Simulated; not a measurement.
Polymorphs of Mg₂BeS₃

Level of theory: DFT PBE, scalar-relativistic, plane waves, PAW. All cells share a 420 eV cutoff and Γ-centred k meshes spaced at most about 0.3 Å⁻¹ (about 0.25 or finer for metals, 2π included). No spin polarisation.

The zero of energy is the elements' standard structures at the same level; no fitted shifts are applied.

All energies are static (0 K, no zero-point motion). Only the structures computed here compete, so a lower one can exist. No dispersion correction is applied, so the spacing and binding between layers, chains or molecules are poorly described (Pmm2, P-4m2), and this can change margins and order among such cells. Kohn–Sham gaps at this level usually fall short of measured ones. The zero gap of R-3m, P6/mmm at 21.3 Å³/atom may come from the functional, which often closes small gaps. Be atoms have no neighbour within bonding distance in P6/mmm at 21.3 Å³/atom, so such a cell has in effect fallen apart. The reference form of S is held partly by dispersion forces, which this level lacks.

Invented guesses were relaxed alike, and ends that match in structure were merged. ΔE counts from the first row. Coordination counts S atoms around Be and Mg (those within 1.25 times the shortest such distance or 1.15 times the sum of covalent radii, 1.27 where that leaves under three; a plus sign parts nearer from farther groups; the shortest distance is added where it exceeds 1.18 times the sum of covalent radii; a slash parts the counts of unlike sites). The ends were matched against large subsets of the Crystallography Open Database and the Materials Project, so a missing match doesn't prove that a structure is unreported.

```csv
#,reached from,type and space group,atoms,Å³/atom,coordination,ΔE (meV/atom),gap on mesh (eV),in databases
1,a cell proposed by chemical analogy,Cmc2_1 (No. 36),12,19.8,"Mg 4, Be 4",0,3.74,no match
2,a cell proposed by chemical analogy,Cc (No. 9),12,19.9,"Mg 4, Be 4",19,3.44,no match
3,a cell proposed by chemical analogy,Imm2 (No. 44),6,19.9,"Mg 4, Be 4",28,3.37,no match
4,a cell proposed by chemical analogy,P6_3mc (No. 186),12,17.4,"Mg 3+3, Be 1+3",100,2.37,no match
5,InSn2Te3 type (P-3m1),P-3m1 (No. 164),6,16.0,"Mg 6, Be 6 from 2.4 Å",205,2.16,no match
6,Nd2In3Ni type (Pmm2),Pmm2 (No. 25),6,25.5,"Mg 4/4+2, Be 3",333,0.42,no match
7,Ti2CuSb3 type (P-4m2),P-4m2 (No. 115),6,23.3,"Mg 5, Be 4 from 2.4 Å",474,0.27,no match
8,Dy2Al3Co type (R-3m),R-3m (No. 166),6,19.4,"Mg 3, Be 6 from 2.4 Å",844,0.00,no match
9,LaGa2Pt3 type (P6/mmm),P6/mmm (No. 191),6,21.3,"Mg 6, Be 12 from 3.7 Å",1273,0.00,no match
10,Sr2Si3Ni type (P-6m2),P-6m2 (No. 187),6,17.4,"Mg 9, Be 3 from 2.4 Å",1335,0.00,no match
11,random cell,P6/mmm (No. 191),6,29.8,"Mg 3, Be 2",1470,0.00,no match
```

The lowest: Space group Cmc2_1 (No. 36), orthorhombic, a = 11.597 Å, b = 6.691 Å, c = 6.134 Å. Mg has 4 S at 2.46–2.47 Å; Be has 4 S at 2.13–2.15 Å; S on a site of symmetry 1 is surrounded by 1 Be at 2.13 Å and 3 Mg at 2.46–2.47 Å; S on a site of symmetry m is surrounded by 2 Be at 2.13–2.15 Å and 2 Mg at 2.46 Å. Its energy over the elements is −1.285 eV/atom. It lies below the elements, which doesn't yet make it stable against other compounds or structures. An observed structure of this formula, if there is one, may be missing.

```cif
data_structure
_symmetry_space_group_name_H-M 'P 1'
_symmetry_Int_Tables_number 1
_cell_length_a 6.6944
_cell_length_b 6.6944
_cell_length_c 6.1337
_cell_angle_alpha 90.000
_cell_angle_beta 90.000
_cell_angle_gamma 59.967
_cell_volume 237.97
loop_
_atom_site_label
_atom_site_type_symbol
_atom_site_fract_x
_atom_site_fract_y
_atom_site_fract_z
_atom_site_occupancy
Mg1 Mg 0.48885 0.83408 0.49836 1
Mg2 Mg 0.51115 0.16592 0.99836 1
Mg3 Mg 0.16592 0.51115 0.49836 1
Mg4 Mg 0.83408 0.48885 0.99836 1
Be1 Be 0.15598 0.84402 0.99547 1
Be2 Be 0.84402 0.15598 0.49547 1
S1 S 0.16611 0.53401 0.09682 1
S2 S 0.46599 0.83389 0.09682 1
S3 S 0.86910 0.13090 0.14618 1
S4 S 0.83389 0.46599 0.59682 1
S5 S 0.53401 0.16611 0.59682 1
S6 S 0.13090 0.86910 0.64618 1
```

The second: Space group Cc (No. 9), monoclinic, a = 6.607 Å, b = 11.615 Å, c = 6.531 Å, β = 108.0°. Mg on its first site has 4 S at 2.44–2.49 Å; around Mg on its second site lie 4 S at 2.44–2.47 Å; Be is surrounded by 4 S at 2.13–2.19 Å; S on its first site has 2 Be at 2.16–2.19 Å and 2 Mg at 2.47–2.49 Å; 2 more sites not described. Counting S atoms around Be and Mg, the first and the second both have Mg 4, Be 4. Cells relaxed within their symmetry can be saddle points. Some types were kept out of the candidates beforehand, so the set may lack a known form.
